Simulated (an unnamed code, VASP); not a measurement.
## Zn2Si2N in VASP and in the unnamed code

Contents of INCAR:

```
ALGO     = Normal         # electronic algorithm
EDIFF    = 1E-6           # SCF threshold, eV
EDIFFG   = -0.04          # ionic threshold
ENCUT    = 600            # plane-wave cutoff, eV
GGA      = PE             # functional
IBRION   = 2              # ionic algorithm
ISIF     = 3              # what is computed and relaxed
ISMEAR   = 0              # smearing method
LASPH    = True           # aspherical terms in the spheres
LCHARG   = False          # write CHGCAR
LREAL    = False          # projectors in reciprocal space
LWAVE    = False          # write WAVECAR
NELM     = 80             # most SCF steps
NSW      = 90             # ionic steps
PREC     = Accurate       # precision mode
SIGMA    = 0.1            # smearing width, eV
```

File KPOINTS:

```
k-points
0
Gamma
  6 6 4
```

Contents of POSCAR:

```
Zn2Si2N
1.0
    4.0952851300      0.0000000000      0.0000000000
   -2.0476425700      3.5466209600      0.0000000000
    0.0000000000      0.0000000000      5.4977870500
Zn Si N
2 2 1
Direct
    0.6666666700      0.3333333300      0.3043193900
    0.6666666700      0.3333333300      0.6956806100
    0.3333333300      0.6666666700      0.5000000000
    0.6666666700      0.3333333300      0.0000000000
    0.3333333300      0.6666666700      0.0000000000
```

Input for the unnamed code:

```yaml
crystal:
  lattice:
    - [4.09528513, 0.0, 0.0]
    - [-2.04764257, 3.54662096, 0.0]
    - [0.0, 0.0, 5.49778705]
  atoms:
    - { symbol: Zn, position: [0.66666667, 0.33333333, 0.30431939] }
    - { symbol: Zn, position: [0.66666667, 0.33333333, 0.69568061] }
    - { symbol: Si, position: [0.33333333, 0.66666667, 0.5] }
    - { symbol: Si, position: [0.66666667, 0.33333333, 0.0] }
    - { symbol: "N", position: [0.33333333, 0.66666667, 0.0] }
basis:
  ecutwfc: 420
kpoints:
  mp_grid: { grid: [6, 6, 4] }
hamiltonian:
  xc: pbe
scf:
  occupations: { method: gaussian, width: 0.1 }
  lower_state_search: "off"
output:
  forces: true
  stress: true
  eigenvalues: true
relax:
  adjacent_minimum: "off"
  f_tol: 0.04
  max_steps: 70
  cell: { stress_tol: 0.4 }
```

Alike in both runs: task relaxation of cell and atoms; functional PBE; k mesh 6 × 6 × 4; occupations gaussian, width 0.1 eV; no spin polarisation.

|  | VASP | unnamed code |
| --- | --- | --- |
| version | VASP 6.6.1 | unnamed code |
| potentials or method | VASP PAW PBE potentials, release 64 (Zn, Si, N) | scalar-relativistic, plane waves, PAW |
| plane-wave cutoff (eV) | 600 | 420 |
| valence electrons in the cell | 37 | 37 |

|  | VASP | unnamed code | unnamed code less VASP |
| --- | --- | --- | --- |
| gap on the k mesh at the Fermi level, each at its own relaxed structure (eV) | none | none | - |
| relaxed volume (Å³/atom) | 14.59 | 15.42 | +0.832 |
| relaxed cell length with the largest relative difference (Å) | 8.490 | 10.276 | +1.7864 |
| energy change over the relaxation (meV/atom) | -2435 | -2519 | -84.5 |

A gap of «none» marks a metal or a gap that the smearing closes. One of these differences is far larger than is usual between the two programs; its cause wasn't traced.

Cost of the runs:

|  | VASP | unnamed code |
| --- | --- | --- |
| wall time | not given | 79 s |
| run on | 1 core | 1 thread |
| processor | Intel Xeon 6975P-C (Granite Rapids) | Intel Xeon 6975P-C (Granite Rapids) |
| launch command | `mpirun -np 1 vasp_std > vasp.out` | `dft run input.yaml --threads 1 --pin off --max-ram 2560MiB --backend cpu --events-out ev --progress --plain --runs-dir out` |

Each time is that of a single run on a shared host, so it is rough. The unnamed code's time covers its whole relaxation, of 28 steps. The unnamed code was a development build. These times show the scale of the cost.
